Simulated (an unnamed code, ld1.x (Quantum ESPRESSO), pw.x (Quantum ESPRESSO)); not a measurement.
# copper: does the PAW potential hold in the solid?

| Item | Value |
| --- | --- |
| Element | Cu |
| Generator | ld1.x (Quantum ESPRESSO) 7.5 |
| Type | PAW |
| Functional | PBE |
| Relativity | scalar-relativistic |
| Frozen core | [Ar] |
| Valence charge | 11 |
| Reference configuration | 3d10 4s1 4p0 |
| Partial waves | 4s (bound): rcut 1.55, rcutus 2.15 bohr; 4s channel at 4.5 Ry: rcut 1.55, rcutus 2.15 bohr; 4p (bound, empty): rcut 2.20, rcutus 2.45 bohr; 4p channel at 0.3 Ry: rcut 2.20, rcutus 2.45 bohr; 3d (bound): rcut 1.15, rcutus 1.50 bohr; 3d channel at 0.35 Ry: rcut 1.15, rcutus 1.50 bohr |
| Local potential | all-electron potential smoothed inside 1.20 bohr (lloc = -1) |
| Core correction | Bessel-smoothed model core inside 1.55 bohr |
| Augmentation charge | BG, radius 0.90 bohr |

Atomic tests: cutoffs needed: 50 Ry and 80 Ry (the cutoffs (Ry, on a coarse ladder) from which the occupation-weighted sum of valence levels, in a spherical-Bessel basis at the reference potential, stays within 10 and 1 mRy of its value at 400 Ry); ghost test: ghost state, extra bound levels that the all-electron valence spectrum of the same l lacks: s at -21.9 eV; a true bound ghost makes a file unfit for plane-wave use (spherical-Bessel basis up to 400 Ry, 20 bohr box); largest excitation error: -492 meV (all-electron minus pseudo) for 3d8 4s0 4p0, out of 7 test configurations.

Crystal test: fcc Cu in pw.x 7.5, no spin, 15³ k-points, Fermi–Dirac smearing 0.01 Ry, cutoffs 100/800 Ry. The lattice is a test structure that the element need not adopt, and mesh and smearing are coarse.

pw.x input:

```
&control
  calculation='scf', prefix='x', pseudo_dir='./', outdir='./tmp', tstress=.true., disk_io='none'
/
&system
  ibrav=0, nat=1, ntyp=1, ecutwfc=100, ecutrho=800, nbnd=13,
  occupations='smearing', smearing='fd', degauss=0.01
/
&electrons
  conv_thr=1e-09, mixing_beta=0.4, electron_maxstep=70
/
ATOMIC_SPECIES
Cu 1.0 Cu.UPF
CELL_PARAMETERS angstrom
  0.00000000 1.81727201 1.81727201
  1.81727201 0.00000000 1.81727201
  1.81727201 1.81727201 0.00000000
ATOMIC_POSITIONS crystal
Cu 0.0000 0.0000 0.0000
K_POINTS automatic
15 15 15 0 0 0
```

```bash
pw.x < Cu.scf.in > Cu.scf.out
```

Problem. How does the run end?

Solution. Failed (c_bands: too many bands are not converged). Note: ghost state, extra bound levels that the all-electron valence spectrum of the same l lacks: s at -21.9 eV. A true bound ghost makes a file unfit for plane-wave use. The log shows:

```
     unit-cell volume          =      81.0003 (a.u.)^3
     number of electrons       =        11.00
     number of Kohn-Sham states=           13
     kinetic-energy cutoff     =     100.0000  Ry
     charge density cutoff     =     800.0000  Ry
     scf convergence threshold =      1.0E-09
     Exchange-correlation= SLA  PW   PBX  PBC
     number of k points=   120  Fermi-Dirac smearing, width (Ry)=  0.0100
     negative rho (up, down):  8.477E-05 0.000E+00
     iteration #  1     ecut=   100.00 Ry     beta= 0.40
     negative rho (up, down):  1.086E+02 0.000E+00
     total energy              =   -1526.83090954 Ry
     estimated scf accuracy    <     569.45069464 Ry
     iteration #  2     ecut=   100.00 Ry     beta= 0.40
     c_bands:  1 eigenvalues not converged
     c_bands:  1 eigenvalues not converged
     c_bands:  2 eigenvalues not converged
     c_bands:  2 eigenvalues not converged
     [... 83 repeated lines left out ...]
     negative rho (up, down):  2.453E+02 0.000E+00
     total energy              =   -3757.69142368 Ry
     estimated scf accuracy    <     449.71382207 Ry
     iteration #  3     ecut=   100.00 Ry     beta= 0.40
     negative rho (up, down):  2.779E+02 0.000E+00
     total energy              =   -3708.23306580 Ry
     estimated scf accuracy    <      41.41426946 Ry
     iteration #  4     ecut=   100.00 Ry     beta= 0.40
     negative rho (up, down):  3.110E+02 0.000E+00
     total energy              =   -3562.34259510 Ry
     estimated scf accuracy    <       0.09219824 Ry
     iteration #  5     ecut=   100.00 Ry     beta= 0.40
     [... 64 repeated lines left out ...]
     negative rho (up, down):  3.316E+02 0.000E+00
     total energy              =   -3495.95920122 Ry
     estimated scf accuracy    <       0.00255019 Ry
     iteration #  6     ecut=   100.00 Ry     beta= 0.40
     [... 5 repeated lines left out ...]
     Error in routine c_bands (1):
     too many bands are not converged
```
